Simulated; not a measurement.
**Ir (hcp type): a single-point run**

Aim: a sound single-point run of Ir (hcp type). The structure is shown as the input types it.

Computed with an electronic-structure code (DFT, PBE, all-electron PAW with datasets made for the crystal, scalar-relativistic, unless a step's input says otherwise).

### 1 The structure to begin with

It takes space group P6_3/mmc (No. 194, hexagonal). Conventional cell: a = 2.802 Å, b = 2.802 Å, c = 4.539 Å, α = 90.00°, β = 90.00°, γ = 120.00°. Ir (site symmetry -6m2) has 12 Ir at 2.79 to 2.80 Å as nearest neighbours.

Coordinates:

```cif
data_structure
_symmetry_space_group_name_H-M 'P 1'
_symmetry_Int_Tables_number 1
_cell_length_a 2.8025
_cell_length_b 2.8025
_cell_length_c 4.5390
_cell_angle_alpha 90.000
_cell_angle_beta 90.000
_cell_angle_gamma 120.000
_cell_volume 30.87
loop_
_atom_site_label
_atom_site_type_symbol
_atom_site_fract_x
_atom_site_fract_y
_atom_site_fract_z
_atom_site_occupancy
Ir1 Ir 0.33333 0.66667 0.25000 1
Ir2 Ir 0.66667 0.33333 0.75000 1
```

### 2 The run

Contents of input.yaml:

```yaml
crystal:
  lattice:
    - [2.8024711884, 0.0, 0.0]
    - [-1.4012355942, 2.4270112425, 0.0]
    - [0.0, 0.0, 4.5389713024]
  atoms:
    - { symbol: Ir, position: [0.3333333333, 0.6666666667, 0.25] }
    - { symbol: Ir, position: [0.6666666667, 0.3333333333, 0.75] }
kpoints:
  mp_grid: { grid: [15, 15, 8] }
scf:
  occupations: { method: fermi_dirac, width: 0.03 }
  mixing: { algorithm: anderson, beta: 0.005, ndim: 1 }
  max_iter: 75
hamiltonian:
  xc: pbe
  pseudopotentials: { kind: all_electron, datasets: crystal }
output:
  forces: true
  stress: true
  eigenvalues: true
  efg: { contact_densities: true }
```

Run with:

```sh
dft run input.yaml --threads 1 --pin off --max-ram 2048MiB --backend cpu --events-out ev --progress --plain --runs-dir out
```

Standard output:

```text
hamiltonian.pseudopotentials.datasets: crystal makes datasets for this crystal and solves the spheres of its atoms anew in each pass: cutoff 260.0 eV, the density's 1040.0 eV; for an error of 0.50 meV an atom under PBE, 1.0 meV for the cell; an energy difference from a run of another recipe may be off by several times the error for the cell, under r2SCAN by more, where some 0.1 meV an atom stays at smaller errors; Ir in spheres of 1.376 Å, 17 of its electrons in bands
Ir: output.efg is read without spin–orbit coupling, which moves field gradients at and beside such atoms by some per cent and up to a factor of two; PAW files take it under magnetization.noncollinear and magnetization.spin_orbit
Engine: dft
Pseudopotentials: kind: all_electron
Pseudopotential: Ir, paw, valence charge 17, recommended cutoff 260 eV (normal), Koelling and Harmon's equation, gaussian nucleus
Functional definition: PBE
  parameter kappa = 0.804
  parameter beta = 0.06672455060314922
  exchange = pbe_x(kappa = kappa, mu = beta*pi^2/3)
  correlation = pbe_c(beta = beta)
Crystal: 2 atoms, lattice volume = 30.872 Å³
Basis set: ecut = 260 eV, 311 PW (Γ), exchange–correlation on 30×30×48 points (8 copies of the dense FFT grid, shifted against one another)
Bands: 21, of which v1, the nominal top of the filled ones, is band 17 counted from 1 (16 counted from 0)
Symmetry: 24 space group operations
Space group: P63/mmc (ITA 194), of the structure as read, at distance tolerance 3.1e-5 Å
k-points: 135 of 1800
Non-local potential: Ir, projectors of the file, l = 0: 2, l = 1: 2, l = 2: 2
PAW form: soft (Blöchl's): semilocal exchange-correlation on the pseudo side does not see the compensation charge
PAW one-centre angular grid: Ir, 590 points (default); XC on its mesh's 1817 points in the sphere
Initial density: superposition of atomic densities (neutral atoms: chi_scale 0, normalization atom)
Initial wavefunctions: pseudopotential atomic-orbital guess
Functional: x = pbe(κ = 0.804, μ = 0.2195149727645171), c = pbe(β = 0.06672455060314922)
iter 1 solved again at ethr=1.32e-2 eV; its pass at ethr=1.00e-1 eV (dr2=4.50e0 eV) is discarded
SCF iter   1: F=—  HF=-970052.950180 eV  |F-HF|=—  |Δ(HF+E_count)|=         —  Δρ=1.21e-1  dr2=4.69e0  ethr=1.32e-2  ⟨swp⟩=2.1  Hψ=13908  notcnv=0
preconditioner: auto → Kerker (q_TF=auto, 2.773 Å⁻¹)  [metal: Δε(μ)=0.000 eV  Ē_g=7.408 eV  σ=0.030 eV  W_gap=0.00  n_scr=10 (ndim 1)  ℏωp=28.4 eV  f_vac=0.000  D(μ)=2.92/eV (n_scr^D=34)]
SCF iter   2: F=—  HF=-970052.942329 eV  |F-HF|=—  |Δ(HF+E_count)|=   7.85e-3  Δρ=1.21e-1  dr2=4.67e0  ethr=1.32e-2  ⟨swp⟩=2.0  Hψ=5171  notcnv=0
SCF iter   3: F=—  HF=-970052.934349 eV  |F-HF|=—  |Δ(HF+E_count)|=   7.98e-3  Δρ=1.20e-1  dr2=4.64e0  ethr=1.32e-2  ⟨swp⟩=1.8  Hψ=3095  notcnv=0
SCF iter   4: F=—  HF=-970052.926433 eV  |F-HF|=—  |Δ(HF+E_count)|=   7.92e-3  Δρ=1.20e-1  dr2=4.61e0  ethr=1.32e-2  ⟨swp⟩=1.8  Hψ=3059  notcnv=0
SCF iter   5: F=—  HF=-970052.918596 eV  |F-HF|=—  |Δ(HF+E_count)|=   7.84e-3  Δρ=1.20e-1  dr2=4.57e0  ethr=1.32e-2  ⟨swp⟩=2.0  Hψ=3466  notcnv=0
SCF iter   6: F=—  HF=-970052.910847 eV  |F-HF|=—  |Δ(HF+E_count)|=   7.75e-3  Δρ=1.19e-1  dr2=4.53e0  ethr=1.32e-2  ⟨swp⟩=2.0  Hψ=3919  notcnv=0
SCF iter   7: F=—  HF=-970052.903160 eV  |F-HF|=—  |Δ(HF+E_count)|=   7.69e-3  Δρ=1.19e-1  dr2=4.50e0  ethr=1.32e-2  ⟨swp⟩=1.8  Hψ=3136  notcnv=0
SCF iter   8: F=—  HF=-970052.895541 eV  |F-HF|=—  |Δ(HF+E_count)|=   7.62e-3  Δρ=1.18e-1  dr2=4.46e0  ethr=1.32e-2  ⟨swp⟩=2.0  Hψ=3399  notcnv=0
SCF iter   9: F=—  HF=-970052.887992 eV  |F-HF|=—  |Δ(HF+E_count)|=   7.55e-3  Δρ=1.18e-1  dr2=4.43e0  ethr=1.31e-2  ⟨swp⟩=2.0  Hψ=3447  notcnv=0
[... 56 lines left out ...]
SCF iter  66: F=—  HF=-970052.527614 eV  |F-HF|=—  |Δ(HF+E_count)|=   5.54e-3  Δρ=9.36e-2  dr2=2.82e0  ethr=8.37e-3  ⟨swp⟩=2.0  Hψ=3558  notcnv=0
SCF iter  67: F=—  HF=-970052.522097 eV  |F-HF|=—  |Δ(HF+E_count)|=   5.52e-3  Δρ=9.32e-2  dr2=2.80e0  ethr=8.30e-3  ⟨swp⟩=2.0  Hψ=3630  notcnv=0
SCF iter  68: F=—  HF=-970052.516602 eV  |F-HF|=—  |Δ(HF+E_count)|=   5.49e-3  Δρ=9.28e-2  dr2=2.78e0  ethr=8.24e-3  ⟨swp⟩=2.0  Hψ=3576  notcnv=0
SCF iter  69: F=—  HF=-970052.511128 eV  |F-HF|=—  |Δ(HF+E_count)|=   5.47e-3  Δρ=9.24e-2  dr2=2.76e0  ethr=8.17e-3  ⟨swp⟩=2.0  Hψ=3496  notcnv=0
SCF iter  70: F=—  HF=-970052.505674 eV  |F-HF|=—  |Δ(HF+E_count)|=   5.45e-3  Δρ=9.21e-2  dr2=2.73e0  ethr=8.11e-3  ⟨swp⟩=2.0  Hψ=3657  notcnv=0
SCF iter  71: F=—  HF=-970052.500242 eV  |F-HF|=—  |Δ(HF+E_count)|=   5.43e-3  Δρ=9.17e-2  dr2=2.71e0  ethr=8.04e-3  ⟨swp⟩=2.0  Hψ=3554  notcnv=0
SCF iter  72: F=—  HF=-970052.494831 eV  |F-HF|=—  |Δ(HF+E_count)|=   5.41e-3  Δρ=9.13e-2  dr2=2.69e0  ethr=7.98e-3  ⟨swp⟩=2.0  Hψ=3487  notcnv=0
SCF iter  73: F=—  HF=-970052.489440 eV  |F-HF|=—  |Δ(HF+E_count)|=   5.39e-3  Δρ=9.09e-2  dr2=2.67e0  ethr=7.91e-3  ⟨swp⟩=2.0  Hψ=3662  notcnv=0
SCF iter  74: F=—  HF=-970052.484071 eV  |F-HF|=—  |Δ(HF+E_count)|=   5.37e-3  Δρ=9.06e-2  dr2=2.65e0  ethr=7.85e-3  ⟨swp⟩=2.0  Hψ=3577  notcnv=0
SCF iter  75: F=—  HF=-970052.478699 eV  |F-HF|=—  |Δ(HF+E_count)|=   5.37e-3  Δρ=9.02e-2  dr2=2.63e0  ethr=7.79e-3  ⟨swp⟩=2.0  Hψ=3512  notcnv=0
Error: did not converge after 75 iterations: dr2 = 2.63e0 (threshold 6.25e-8), under the density mixer `anderson`; raise `scf.max_iter`, which need not help a stalled SCF, or adjust the mixing (`scf.mixing`) or, under a smearing, its width (`scf.occupations.width`, in either direction: another width is another result); this SCF holds its density and magnetisation to the symmetry operations that it keeps, and cannot end on a state that breaks one of them: if the state sought breaks one, re-run with `crystal.symmetry.detect: false`, without `crystal.symmetry.time_reversal: true`, on a non-collinear deck whose state breaks time reversal, with `crystal.symmetry.time_reversal: false` beside it (there exact exchange or a DFT+U term alone can polarise the run; a magnetic state wants starting moments), where the deck allows it (that run may end on another state, and need not converge either); this run sums exchange and correlation on more points than the dense box has (`basis.xc_grid`), where a deck that converges on the dense box may not converge: try another level (where the key is left out runs that use forces, runs that use the stress, dielectric runs by a finite field, finite-displacement phonons, runs of phonons.displacement_patterns under a GGA or a meta-GGA, phonons by method: dfpt, dielectric runs by the response, runs on support functions, runs on PAW files under a meta-GGA or a hybrid on one, runs at kind: all_electron or under a hybrid on a GGA, runs under a text's formulas of a gradient, and runs on PAW files that evaluate rPW86 or Becke's exchange or LYP's correlation can take a finer level, which can go by the root key accuracy; a number is taken as typed), or, where it is served, `1`, the dense box, on which forces and the stress change with where the atoms sit on the grid; a lower level also moves a field's Born charges, by the response (dielectric, § Limitations, in the input reference) or by a finite field; under a meta-GGA, try another mixer (`scf.mixing.algorithm: broyden`); mind that the stability of the state on which such a run converges can go unchecked at the default of `scf.lower_state_search`; see `basis.xc_grid`, Limitations
```

Wall time 74 s (1 thread of Arm Neoverse N1, shared host); peak memory 0.36 GiB.

How the SCF residual went. The quantity is the density residual dr2, in eV.

| cycle | residual |
| --- | --- |
| 1 | 4.69 |
| 8 | 4.46 |
| 14 | 4.25 |
| 21 | 4.03 |
| 28 | 3.81 |
| 35 | 3.61 |
| 41 | 3.44 |
| 48 | 3.26 |
| 55 | 3.08 |
| 62 | 2.91 |
| 68 | 2.78 |
| 75 | 2.63 |

### 3 What went wrong

The SCF did not converge in 75 cycles. The density residual dr2 creeps down, from 4.69 to 2.63 eV (threshold 6.2e-8), too slowly to finish within the cap. At the rate of its last cycles it would need about 2200 more. Its numbers are not properties of the system.

In the input, scf.mixing.algorithm is anderson; scf.mixing.beta is 0.005; scf.mixing.ndim is 1. The mixing step is so small that the density hardly moves per cycle. Several mixing settings were changed at once, so this run can't tell how much each is to blame.

The cure: delete scf.mixing.algorithm, scf.mixing.beta and scf.mixing.ndim (the default then holds).

### 4 The mended run

Besides the cure, the input differs in scf.max_iter.

Changes to input.yaml since step 2:

```diff
@@ -12,4 +12,2 @@
   occupations: { method: fermi_dirac, width: 0.03 }
-  mixing: { algorithm: anderson, beta: 0.005, ndim: 1 }
-  max_iter: 75
 hamiltonian:
```

Run with:

```sh
dft run input.yaml --threads 1 --pin off --max-ram 2048MiB --backend cpu --events-out ev --progress --plain --runs-dir out
```

The main lines of its log:

```text
[...]
Basis set: ecut = 260 eV, 311 PW (Γ), exchange–correlation on 30×30×48 points (8 copies of the dense FFT grid, shifted against one another)
[...]
k-points: 135 of 1800
[...]
SCF iter   1: F=—  HF=-970052.950180 eV  |F-HF|=—  |Δ(HF+E_count)|=         —  Δρ=1.21e-1  dr2=4.69e0  ethr=1.32e-2  ⟨swp⟩=2.1  Hψ=13908  notcnv=0
preconditioner: auto → Kerker (q_TF=auto, 2.773 Å⁻¹)  [metal: Δε(μ)=0.000 eV  Ē_g=7.408 eV  σ=0.030 eV  W_gap=0.00  n_scr=10 (ndim 8)  ℏωp=28.4 eV  f_vac=0.000  D(μ)=2.92/eV (n_scr^D=34)]
SCF iter   2: F=—  HF=-970052.281759 eV  |F-HF|=—  |Δ(HF+E_count)|=   6.68e-1  Δρ=7.55e-2  dr2=1.86e0  ethr=1.32e-2  ⟨swp⟩=2.0  Hψ=5670  notcnv=0
[...]
SCF iter   7: F=—  HF=-970051.715761 eV  |F-HF|=—  |Δ(HF+E_count)|=   2.87e-5  Δρ=1.45e-4  dr2=7.19e-6  ethr=1.03e-7  ⟨swp⟩=2.0  Hψ=5203  notcnv=0
SCF iter   8: F=-970051.715759 eV  HF=-970051.715759 eV  |F-HF|=1.05e-9  |Δ(HF+E_count)|=   1.20e-6  Δρ=1.03e-5  dr2=2.65e-8  ethr=2.12e-8  ⟨swp⟩=3.0  Hψ=5802  notcnv=0
[...]
SCF converged after 8 iterations
Free energy (F): -970051.715782 eV
[...]
E sigma→0 (E₀):  -970051.711324 eV
[...]
Fermi energy:    28.888311 eV
[...]
  P = ⅓ Tr σ = -17.2565 GPa (-172.565 kbar)
[...]
```

Wall time 26 s (1 thread of Arm Neoverse N1, shared host); peak memory 0.55 GiB.

Residuals of both tries. The quantity is the density residual dr2, in eV.

| cycle | first try | second try |
| --- | --- | --- |
| 1 | 4.69 | 4.69 |
| 8 | 4.46 | 2.6e-8 |
| 14 | 4.25 | - |
| 21 | 4.03 | - |
| 28 | 3.81 | - |
| 35 | 3.61 | - |
| 41 | 3.44 | - |
| 48 | 3.26 | - |
| 55 | 3.08 | - |
| 62 | 2.91 | - |
| 68 | 2.78 | - |
| 75 | 2.63 | - |

### 5 Outcome

| quantity | value |
| --- | --- |
| first try | not converged, 75 SCF cycles |
| cause | mixing too weak |
| second try | converged, 8 SCF cycles |
| total energy | -970051.7158 eV |
| pressure | -17.26 GPa |
| gap on the mesh | none (metal on this mesh) |
| largest force | 0.000 eV/Å |

**Reading.** The second try converges in 8 SCF cycles. The structure is not at rest: the sound run finds -17 GPa, so these are no properties of the relaxed crystal. 
